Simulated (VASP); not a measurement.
# SrO in VASP: work function with PBE

Aim: the work function of SrO with PBE.

Program: VASP 6.6.1. These are calculated values, not measurements. Logs are shortened: lines on timing, memory, paths and dates and some standing lists are left out, and cuts for length are marked.

**1. The slab as given**

The cell holds a slab with vacuum, 8 atoms: a = 3.679 Å, b = 3.679 Å, c = 21.804 Å, α = 90.00°, β = 90.00°, γ = 90.00°.

The cell was built by a generator and needn't be a form met in nature.

**2. Work function, PBE**

The input, INCAR:

```
PREC = Accurate
ENCUT = 700
EDIFF = 1E-7
ISMEAR = 0
SIGMA = 0.03
LREAL = False
LASPH = True
NELM = 60
ALGO = Normal
ISIF = 2
LWAVE = False
LCHARG = True
LDIPOL = True
IDIPOL = 3
DIPOL = 0.5 0.5 0.500
GGA = PE
LVHAR = True
LVACPOTAV = True
KPAR = 2
```

The input, KPOINTS:

```
regular mesh
0
Gamma
  7 7 1
```

The input, POSCAR:

```
SrO                                     
1.0
    3.6788078900      0.0000000000      0.0000000000
    0.0000000000      3.6788078900      0.0000000000
    0.0000000000      0.0000000000     21.8039300000
  Sr              O             
     4     4
Direct
     0.0000000000000000    0.0000000000000000    0.3224137950997759
     0.5000000000000000    0.5000000000000000    0.4401690770020938
     0.0000000000000000    1.0000000000000000    0.5598309229979063
     0.5000000000000000    0.5000000000000000    0.6775862049002244
     0.5000000000000000    0.5000000000000000    0.3252049883026542
     0.0000000000000000    0.0000000000000000    0.4385748061640120
     0.5000000000000000    0.5000000000000000    0.5614251938359880
     0.0000000000000000    0.0000000000000000    0.6747950116973457
```

Potentials or basis: VASP PAW PBE potentials, release 64 (Sr_sv, O).

Run with:

```sh
> cat potpaw_PBE.64/Sr_sv/POTCAR potpaw_PBE.64/O/POTCAR > POTCAR
> mpirun -np 2 vasp_std > vasp.out
```

OUTCAR:

```text
PREC = Accurate
   ENCUT = 700
   EDIFF = 1E-7
   ISMEAR = 0
   LREAL = False
   LASPH = True
   NELM = 60
   ISIF = 2
   GGA = PE

 ion  position               nearest neighbor table
   1  0.000  0.000  0.322-   6 2.53   5 2.60   5 2.60   5 2.60   5 2.60   2 3.65   2 3.65   2 3.65
                             2 3.65
   2  0.500  0.500  0.440-   5 2.51   6 2.60   6 2.60   6 2.60   6 2.60   7 2.64   1 3.65   1 3.65
                             1 3.65   1 3.65   3 3.68   3 3.68   3 3.68   3 3.68
   3  0.000  0.000  0.560-   8 2.51   7 2.60   7 2.60   7 2.60   7 2.60   6 2.64   4 3.65   4 3.65
                             4 3.65   4 3.65   2 3.68   2 3.68   2 3.68   2 3.68
   4  0.500  0.500  0.678-   7 2.53   8 2.60   8 2.60   8 2.60   8 2.60   3 3.65   3 3.65   3 3.65
                             3 3.65
   5  0.500  0.500  0.325-   2 2.51   1 2.60   1 2.60   1 2.60   1 2.60
   6  0.000  0.000  0.439-   1 2.53   2 2.60   2 2.60   2 2.60   2 2.60   3 2.64
   7  0.500  0.500  0.561-   4 2.53   3 2.60   3 2.60   3 2.60   3 2.60   2 2.64
   8  0.000  0.000  0.675-   3 2.51   4 2.60   4 2.60   4 2.60   4 2.60

  LATTYP: Found a simple tetragonal cell.
 ALAT       =     3.6788078900
 C/A-ratio  =     5.9269009560

  Lattice vectors:

 A1 = (   3.6788078900,   0.0000000000,   0.0000000000)
 A2 = (   0.0000000000,   3.6788078900,   0.0000000000)
 A3 = (   0.0000000000,   0.0000000000,  21.8039300000)

Analysis of symmetry for initial positions (statically):
=====================================================================
 Subroutine PRICEL returns:
 Original cell was already a primitive cell.

 Routine SETGRP: Setting up the symmetry group for a
 simple tetragonal supercell.

 Subroutine GETGRP returns: Found 16 space group operations
 (whereof  8 operations were pure point group operations)
 out of a pool of 16 trial point group operations.

The static configuration has the point symmetry C_4v.
 The point group associated with its full space group is D_4h.

Analysis of symmetry for dynamics (positions and initial velocities):
=====================================================================
 Subroutine PRICEL returns:
 Original cell was already a primitive cell.

 Routine SETGRP: Setting up the symmetry group for a
 simple tetragonal supercell.

 Subroutine GETGRP returns: Found 16 space group operations
 (whereof  8 operations were pure point group operations)
 out of a pool of 16 trial point group operations.

The dynamic configuration has the point symmetry C_4v.
 The point group associated with its full space group is D_4h.

 Subroutine INISYM returns: Found 16 space group operations
 (whereof  8 operations are pure point group operations),
 and found     1 'primitive' translations

----------------------------------------------------------------------------------------

                                     Primitive cell

  volume of cell :     295.0863

  direct lattice vectors                    reciprocal lattice vectors
     3.678807890  0.000000000  0.000000000     0.271827187  0.000000000  0.000000000
     0.000000000  3.678807890  0.000000000     0.000000000  0.271827187  0.000000000
     0.000000000  0.000000000 21.803930000     0.000000000  0.000000000  0.045863292

  length of vectors
     3.678807890  3.678807890 21.803930000     0.271827187  0.271827187  0.045863292

  position of ions in fractional coordinates (direct lattice)
     0.000000000  0.000000000  0.322413795
     0.500000000  0.500000000  0.440169077
     0.000000000  0.000000000  0.559830923
     0.500000000  0.500000000  0.677586205
     0.500000000  0.500000000  0.325204988
     0.000000000  0.000000000  0.438574806
     0.500000000  0.500000000  0.561425194
     0.000000000  0.000000000  0.674795012

  ion indices of the primitive-cell ions
   primitive index   ion index
                 1           1
                 2           2
                 3           3
                 4           4
                 5           5
                 6           6
                 7           7
                 8           8

----------------------------------------------------------------------------------------

 KPOINTS: regular mesh

Automatic generation of k-mesh.
 Grid dimensions read from file:
 generate k-points for:    7    7    1

 Generating k-lattice:

  Cartesian coordinates                     Fractional coordinates (reciprocal lattice)
     0.038832455  0.000000000  0.000000000     0.142857143  0.000000000  0.000000000
     0.000000000  0.038832455  0.000000000     0.000000000  0.142857143  0.000000000
     0.000000000  0.000000000  0.045863292     0.000000000  0.000000000  1.000000000

  Length of vectors
     0.038832455  0.038832455  0.045863292

  Shift w.r.t. Gamma in fractional coordinates (k-lattice)
     0.000000000  0.000000000  0.000000000

 Subroutine IBZKPT returns following result:
 ===========================================

 Found     10 irreducible k-points:

 Following reciprocal coordinates:
            Coordinates               Weight
  0.000000  0.000000  0.000000      1.000000
  0.142857  0.000000  0.000000      4.000000
  0.285714  0.000000  0.000000      4.000000
  0.428571  0.000000  0.000000      4.000000
  0.142857  0.142857  0.000000      4.000000
  0.285714  0.142857  0.000000      8.000000
  0.428571  0.142857  0.000000      8.000000
  0.285714  0.285714  0.000000      4.000000
  0.428571  0.285714  0.000000      8.000000
  0.428571  0.428571  0.000000      4.000000
   k-points           NKPTS =     10   k-points in BZ     NKDIM =     10   number of bands    NBANDS=     38
   number of dos      NEDOS =    301   number of ions     NIONS =      8
   total plane-waves  NPLWV = 196608
   dimension x,y,z NGX =    32 NGY =   32 NGZ =  192
   dimension x,y,z NGXF=    64 NGYF=   64 NGZF=  384
   ions per type =               4   4
   NGX,Y,Z   is equivalent  to a cutoff of  14.46, 14.46, 14.64 a.u.
   NGXF,Y,Z  is equivalent  to a cutoff of  28.92, 28.92, 29.28 a.u.
 SYSTEM =  unknown system
   PREC   = accura    normal or accurate (medium, high low for compatibility)
   ISTART =      0    job   : 0-new  1-cont  2-samecut
   ICHARG =      2    charge: 1-file 2-atom 10-const
   ISPIN  =      1    spin polarized calculation?
   LNONCOLLINEAR =      F non collinear calculations
   LSORBIT =      F    spin-orbit coupling
   LASPH  =      T    aspherical Exc in radial PAW
   ENCUT  =  700.0 eV  51.45 Ry    7.17 a.u.   7.94  7.94 47.04*2*pi/ulx,y,z
   NELM   =     60;   NELMIN=  2; NELMDL= -5     # of ELM steps
   EDIFF  = 0.1E-06   stopping-criterion for ELM
   LREAL  =      F    real-space projection
   EDIFFG = 0.1E-05   stopping-criterion for IOM
   NSW    =      0    number of steps for IOM
   IBRION =     -1    ionic relax: 0-MD 1-quasi-New 2-CG
   NFREE  =      0    steps in history (QN), initial steepest desc. (CG)
   ISIF   =      2    stress and relaxation
   ISYM   =      2    0-nonsym 1-usesym 2-fastsym
   POTIM  = 0.5000    time-step for ionic-motion
   TEBEG  =    0.0;   TEEND  =   0.0 temperature during run
   PSTRESS=    0.0 pullay stress
   NELECT =      64.0000    total number of electrons
   NUPDOWN=      -1.0000    fix difference up-down
   EMIN   =  10.00;   EMAX   =-10.00  energy-range for DOS
   EFERMI =   0.00;   METHOD = LEGACY
   ISMEAR =     0;   SIGMA  =   0.03  broadening in eV -4-tet -1-fermi 0-gaus
   EFERMI_NEDOS =   21; number of points for ismear=-14 and -15
   IALGO  =     38    algorithm
   IMIX   =      4    mixing-type and parameters
     AMIX     =   0.40;   BMIX     =  1.00
     AMIX_MAG =   1.60;   BMIX_MAG =  1.00
  volume/ion in A,a.u.               =      36.89       248.92
  Fermi-wavevector in a.u.,A,eV,Ry     =   0.983600  1.858734 13.163212  0.967469
  Thomas-Fermi vector in A             =   2.114770
   LORBIT       =      0    0 simple, 1 ext, 2 COOP (PROOUT), +10 PAW based schemes
   GGA     = PE    functional components
   LHFCALC =     F    Hartree Fock is set to
   AEXX    =    0.0000 exact exchange contribution
   IVDW    =     0    specifies the selected vdW correction
   LEPSILON=     F    determine dielectric tensor
   LRPA    =     F    only Hartree local field effects (RPA)
 non-spin polarized calculation
 Gauss-broadening in eV      SIGMA  =   0.03
  energy-cutoff  :      700.00
  volume of cell :      295.09
 maximum number of plane-waves:     12452
 NGX is ok and might be reduce to    32
   NGX = 15   NGY = 15   NGZ = 95

 dipolmoment           0.000000      0.000000      0.000000 electrons x Angstroem

 number of electron      63.9999994 magnetization

 dipolmoment           0.000000      0.000000     -0.000000 electrons x Angstroem

 Free energy of the ion-electron system (eV)
  ---------------------------------------------------
  ext. energy  EPLUGINS =         0.00000000
  ---------------------------------------------------
  free energy    TOTEN  =       -47.38903187 eV

  energy without entropy =      -47.38903187  energy(sigma->0) =      -47.38903187

 E-fermi :  -0.8909     XC(G=0):  -5.3249

 val. band max:       -1.0644635387   @ k =   0.0000   0.0000   0.0000
 cond. band min:       1.3176249253   @ k =   0.0000   0.0000   0.0000
 fundamental gap:      2.3820884640
 Fermi energy:        -0.8909316631

 k-point     1 :       0.0000    0.0000    0.0000
  band No.  band energies     occupation
      1     -34.0485      2.00000
      2     -34.0478      2.00000
      3     -33.6339      2.00000
      4     -33.5594      2.00000
      5     -17.0658      2.00000
      6     -16.8987      2.00000
[... 30 lines left out ...]
     37       2.7831      0.00000
     38       3.4919      0.00000

 k-point     2 :       0.1429    0.0000    0.0000
  band No.  band energies     occupation
      1     -34.0405      2.00000
      2     -34.0400      2.00000
      3     -33.6233      2.00000
      4     -33.5560      2.00000
      5     -17.1944      2.00000
      6     -17.0721      2.00000
[... 30 lines left out ...]
     37       3.2641      0.00000
     38       3.9860      0.00000

 k-point     3 :       0.2857    0.0000    0.0000
  band No.  band energies     occupation
      1     -34.0226      2.00000
      2     -34.0224      2.00000
      3     -33.5974      2.00000
      4     -33.5504      2.00000
      5     -17.4684      2.00000
      6     -17.4130      2.00000
[... 30 lines left out ...]
     37       4.4164      0.00000
     38       4.6251      0.00000

 k-point     4 :       0.4286    0.0000    0.0000
  band No.  band energies     occupation
      1     -34.0081      2.00000
      2     -34.0081      2.00000
      3     -33.5696      2.00000
      4     -33.5527      2.00000
      5     -17.6652      2.00000
      6     -17.6500      2.00000
[... 30 lines left out ...]
     37       4.7756      0.00000
     38       4.9387      0.00000

 k-point     5 :       0.1429    0.1429    0.0000
  band No.  band energies     occupation
      1     -34.0329      2.00000
      2     -34.0325      2.00000
      3     -33.6132      2.00000
      4     -33.5523      2.00000
      5     -17.2616      2.00000
      6     -17.1632      2.00000
[... 30 lines left out ...]
     37       3.6984      0.00000
     38       4.2574      0.00000

 k-point     6 :       0.2857    0.1429    0.0000
  band No.  band energies     occupation
      1     -34.0156      2.00000
      2     -34.0154      2.00000
      3     -33.5883      2.00000
      4     -33.5458      2.00000
      5     -17.4304      2.00000
      6     -17.3781      2.00000
[... 30 lines left out ...]
     37       4.3946      0.00000
     38       4.6302      0.00000

 k-point     7 :       0.4286    0.1429    0.0000
  band No.  band energies     occupation
      1     -34.0017      2.00000
      2     -34.0016      2.00000
      3     -33.5620      2.00000
      4     -33.5468      2.00000
      5     -17.5703      2.00000
      6     -17.5551      2.00000
[... 30 lines left out ...]
     37       4.6693      0.00000
     38       4.7435      0.00000

 k-point     8 :       0.2857    0.2857    0.0000
  band No.  band energies     occupation
      1     -33.9998      2.00000
      2     -33.9997      2.00000
      3     -33.5663      2.00000
      4     -33.5368      2.00000
      5     -17.3574      2.00000
      6     -17.3193      2.00000
[... 30 lines left out ...]
     37       4.3823      0.00000
     38       4.6490      0.00000

 k-point     9 :       0.4286    0.2857    0.0000
  band No.  band energies     occupation
      1     -33.9871      2.00000
      2     -33.9871      2.00000
      3     -33.5444      2.00000
      4     -33.5338      2.00000
      5     -17.3162      2.00000
      6     -17.3023      2.00000
[... 30 lines left out ...]
     37       4.1355      0.00000
     38       4.7704      0.00000

 k-point    10 :       0.4286    0.4286    0.0000
  band No.  band energies     occupation
      1     -33.9753      2.00000
      2     -33.9753      2.00000
      3     -33.5287      2.00000
      4     -33.5249      2.00000
      5     -17.0328      2.00000
      6     -17.0269      2.00000
[... 30 lines left out ...]
     37       4.6581      0.00000
     38       4.9949      0.00000

------------------------ aborting loop because EDIFF is reached ----------------------------------------

  FORCE on cell =-STRESS in cart. coord.  units (eV):
  Direction    XX          YY          ZZ          XY          YZ          ZX
  --------------------------------------------------------------------------------------
  -------------------------------------------------------------------------------------
  Total       -2.6342705     -2.6342705     -0.1949475      0.0000000      0.0000000     -0.0000000
  in kB      -14.3028291    -14.3028291     -1.0584718      0.0000000      0.0000000     -0.0000000
  external PRESSURE =      -9.8880433 kB  Pullay stress =       0.0000000 kB

 VOLUME and BASIS-vectors are now :
 -----------------------------------------------------------------------------
  energy-cutoff  :      700.00
  volume of cell :      295.09
      direct lattice vectors                 reciprocal lattice vectors
     3.678807890  0.000000000  0.000000000     0.271827187  0.000000000  0.000000000
     0.000000000  3.678807890  0.000000000     0.000000000  0.271827187  0.000000000
     0.000000000  0.000000000 21.803930000     0.000000000  0.000000000  0.045863292

 POSITION                                       TOTAL-FORCE (eV/Angst)
 -----------------------------------------------------------------------------------
      0.00000      0.00000      7.02989         0.000000      0.000000      0.001576
      1.83940      1.83940      9.59742        -0.000000     -0.000000     -0.005420
      0.00000      0.00000     12.20651         0.000000     -0.000000      0.005420
      1.83940      1.83940     14.77404         0.000000     -0.000000     -0.001576
      1.83940      1.83940      7.09075         0.000000      0.000000      0.002838
      0.00000      0.00000      9.56265        -0.000000     -0.000000     -0.000595
      1.83940      1.83940     12.24128         0.000000      0.000000      0.000595
      0.00000      0.00000     14.71318         0.000000     -0.000000     -0.002838
 -----------------------------------------------------------------------------------
    total drift:                                0.000000     -0.000000      0.000000

  FREE ENERGIE OF THE ION-ELECTRON SYSTEM (eV)
  ---------------------------------------------------
  free  energy   TOTEN  =       -47.3890318744 eV

  energy  without entropy=      -47.3890318744  energy(sigma->0) =      -47.38903187

 vacuum level on the upper side and lower side of the slab         2.488         2.488
```

It took 2 min on 2 MPI ranks of Intel Xeon Platinum 8488C (Sapphire Rapids), shared host; peak memory 0.54 GiB.

Results:

```
Free energy                            : -47.3890 eV
Largest force                          : 0.005 eV/Å
Band gap on the k mesh                 : 2.38 eV, direct
Ionisation potential of the upper face : 3.55 eV
```

Forces in eV/Å, atoms in the order of the input:
```
Sr   0.000  0.000  0.002
Sr   0.000  0.000 -0.005
Sr   0.000  0.000  0.005
Sr   0.000  0.000 -0.002
O    0.000  0.000  0.003
O    0.000  0.000 -0.001
O    0.000  0.000  0.001
O    0.000  0.000 -0.003
```

Expect the measured gap to be larger: semilocal functionals such as PBE lack the derivative discontinuity.
